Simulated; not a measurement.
# NbTe2: the cost of one run

Program: an electronic-structure code. Level of theory: DFT PBE+D3(BJ), scalar-relativistic, plane waves, PAW. These are calculated values, not measurements.

14 further runs of the same task are left out: 14 set aside as unsound or not needed.

### Step 1. Starting point

Symmetry: P-3m1, No. 164, trigonal system. The conventional cell has a = 3.690 Å, b = 3.690 Å, c = 32.000 Å, α = 90.00°, β = 90.00°, γ = 120.00°. Nb (site symmetry -3m) has 6 Te at 2.71 Å as nearest neighbours. Te (site symmetry 3m) has 3 Nb at 2.71 Å as nearest neighbours.

Coordinates:

```
CELL_PARAMETERS angstrom
3.69000 0.00000 0.00000
-1.84500 3.19563 0.00000
0.00000 0.00000 32.00000
ATOMIC_POSITIONS crystal
Nb 0.00000 0.00000 0.50000
Te 0.33333 0.66667 0.55255
Te 0.66667 0.33333 0.44745
```

This is the geometry of the first run shown, built on a cell relaxed beforehand with the same method.

### Step 2. What is varied

Atoms count from 1 in the order of the input.

The lattice constant and the thickness of a sheet are varied, nothing relaxed.

The axes are (1) lattice constant a of the sheet (both vectors scaled alike): 7 values from 3.307 to 3.882 Å; (2) thickness: height of Te2 above Te3, all heights scaled alike: 7 values from 3.363 to 4.143 Å.

Nothing else is relaxed. Points are written as (first, second).

### Step 3. Point (3.690 Å, 3.363 Å)

The sheet is isolated along c: the input cuts the Coulomb interaction between periodic copies.

Input file input.yaml:

```yaml
crystal:
  lattice:
    - [3.69, 0.0, 0.0]
    - [-1.845, 3.1956337399, 0.0]
    - [0.0, 0.0, 32.0]
  atoms:
    - { symbol: Nb, position: [0.0, 0.0, 0.5] }
    - { symbol: Te, position: [0.3333333333, 0.6666666667, 0.552546875] }
    - { symbol: Te, position: [0.6666666667, 0.3333333333, 0.447453125] }
  periodic: [true, true, false]
basis:
  ecutwfc: 420
kpoints:
  mp_grid: { grid: [15, 15, 1] }
hamiltonian:
  xc: pbe
  dispersion: d3bj
scf:
  occupations: { method: gaussian, width: 0.1 }
output:
  forces: true
  stress: true
  eigenvalues: true
```

Command:

```sh
> dft run input.yaml --threads 1 --pin off --max-ram 3072MiB --backend cpu --events-out ev --progress --plain --runs-dir out
```

What time and memory should one allow on 1 thread of Arm Neoverse V1, shared host?

About 17 s, with a peak of 0.61 GiB.
